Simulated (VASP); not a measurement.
Crystal: TiI2.

```
Ti I
1.0
     0.00000    3.66704    3.66704
     3.66704    0.00000    3.66704
     3.66704    3.66704    0.00000
Ti I
1 2
Direct
  0.00000 0.00000 0.00000
  0.25000 0.25000 0.25000
  0.75000 0.75000 0.75000
```

The cell comes from a database or a generator and needn't be the stable form of this composition.

- Program: VASP 6.6.1
- Task: relaxation of cell and atoms
- Functional: PBE
- Potentials or basis: VASP PAW PBE potentials, release 64 (Ti_sv, I)
- Cutoff: 600 eV
- k mesh: 6 × 6 × 6
- Occupations: tetrahedron
- Spin: no spin polarisation

At the start: pressure -3.0 GPa; volume 32.87 Å³/atom.

Q: Where does the relaxation end?

A: Over 10 steps the energy falls by 29.2 meV/atom and the volume is 30.05 Å³/atom (-8.6 %); space group Fm-3m (No. 225, to 0.05 Å).

The path:
| step | energy change (eV) | largest force (eV/Å) | pressure (GPa) | volume (Å³) |
| --- | --- | --- | --- | --- |
| 1 | 0.0000 | 0.0000 | -2.95 | 98.62 |
| 2 | -0.0531 | 0.0000 | -1.92 | 95.20 |
| 3 | -0.0877 | 0.0000 | 0.13 | 89.78 |
| 4 | -0.0877 | 0.0000 | -0.89 | 90.10 |
| 5 | -0.0877 | 0.0000 | -0.83 | 89.82 |
| 6 | -0.0670 | 0.0000 | 1.86 | 86.22 |
| 7 | -0.0854 | 0.0000 | 0.66 | 88.66 |
| 8 | -0.0877 | 0.0000 | 0.16 | 90.09 |
| 9 | -0.0871 | 0.0000 | -1.04 | 90.57 |
| 10 | -0.0876 | 0.0000 | -0.05 | 90.15 |

Final structure:
```
Ti I
1.0
     0.00000    3.55889    3.55889
     3.55889    0.00000    3.55889
     3.55889    3.55889    0.00000
Ti I
1 2
Direct
  0.00000 0.00000 0.00000
  0.25000 0.25000 0.25000
  0.75000 0.75000 0.75000
```

Caveat: tetrahedron occupations give inexact forces and stress in metals.

Timing: the PBE cell relaxation behind this (3 atoms in its input) took 6.5 min on one MPI rank of Intel Xeon 6975P-C (Granite Rapids). Command: `mpirun -np 1 vasp_std > vasp.out`. The host was shared with other jobs, which can slow a run.
